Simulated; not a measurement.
# Is this NiGe₂Pt structure stable?

The structure comes from a generated guess, relaxed at this level; another structure or a mixture of phases may lie lower.

Computed with DFT PBE, scalar-relativistic, plane waves, PAW. Settings of the last relaxation (8-atom cell): 420 eV, 10×8×6 k points, Gaussian smearing of 0.10 eV, no spin polarisation.

```
Ni Ge Pt
1.0
     3.64928    0.00000    0.00000
     0.00000    5.58232    0.00000
     0.00000    0.00000    6.05937
Ni Ge Pt
2 4 2
Direct
  0.00000 0.74958 0.80813
  0.50000 0.25042 0.30813
  0.00000 0.94175 0.41090
  0.50000 0.57028 0.59134
  0.50000 0.05825 0.91090
  0.00000 0.42972 0.09134
  0.50000 0.74360 0.18964
  0.00000 0.25640 0.68964
```

The zero of energy is the elements' standard structures at the same level; no fitted shifts are applied.

Question: These tests were run: energy against the elements; random kick, then relaxation without symmetry; phonons on a 2×1×1 q mesh. What do they show?

Answer:

```csv
test,result
energy against the elements,−0.37 eV/atom
"random kick, then relaxation without symmetry",returns
phonons on a 2×1×1 q mesh,no imaginary mode on the mesh
```

It fails none of these tests. Whether a mixture of other phases lies lower isn't tested here.

These runs have no spin–orbit coupling, which can matter for Pt. Trial moments died out on the coarse mesh, so the last step has no spin; another magnetic start might hold. The kick test ran on a coarse mesh. The run for the phonons used a 10×8×6 k mesh and Fermi–Dirac smearing of 0.15 eV.

Wall time of the runs, where recorded: PBE single point (8 atoms), 57 s; PBE cell relaxation (2 runs, 8 atoms), 3.1 to 3.9 min each; PBE phonon run, 34 min. They ran on 4 threads of Intel Xeon at 2.7 GHz. Launch command: `dft run input.yaml --threads 4 --pin off --max-ram 8192MiB --backend cpu --events-out ev --progress --plain --runs-dir out`. The times give a sense of scale, and aren't a controlled comparison. The hosts were shared with other jobs. The program was a development build.
